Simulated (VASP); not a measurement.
Crystal: CrF2.

```
CELL_PARAMETERS angstrom
2.68209 -1.64417 0.00000
2.68209 1.64417 0.00000
-0.00264 0.00000 3.78231
ATOMIC_POSITIONS crystal
Cr 0.00000 0.00000 0.00000
F 0.68790 0.68790 0.28890
F 0.31210 0.31210 0.71110
```

The cell comes from a database or a generator and needn't be the stable form of this composition.

Base run:

```yaml
Program: VASP 6.6.1
Functional: PBEsol
Potentials_or_basis: VASP PAW PBE potentials, release 64 (Cr_pv, F)
Cutoff: 520 eV
k_mesh: 7 × 7 × 5
Occupations: gaussian, width 0.05 eV
Spin: collinear spin, ferromagnetic start
Starting_moments: "[3.0, 0.0, 0.0] μB"
Hubbard_terms: Cr d U = 2 eV
```

Its results: band gap on the k mesh 0.66 eV, indirect (least direct gap 1.00 eV); pressure 3.6 GPa; largest force 1.469 eV/Å.

Problem. The run is repeated on the same cell with these changes: spin from collinear spin, ferromagnetic start to no spin polarisation; further incar settings from ALGO = Fast; EDIFF = 1e-06 to ALGO = Normal; EDIFF = 1e-06. What comes out?

Solution. Band gap on the k mesh 0.29 eV, indirect (least direct gap 0.52 eV); pressure -7.5 GPa; largest force 2.031 eV/Å.

Caveats: the PAW data sets were made with another functional, which shifts forces and pressure a little; an odd mesh through Γ misses points on the zone boundary, where band edges often lie; a cell with one magnetic atom can't hold antiferromagnetic order, which such compounds often take (some runs).

Timing: of two timed runs behind this (PBEsol+U single point; inputs of 3 atoms), the shorter took 2 min of wall time and the longer 2.2 min, on one MPI rank of AMD EPYC 7R43 (Zen 3). Launch command: `mpirun -np 1 vasp_std > vasp.out`. The hosts were shared with other jobs, which can slow a run.
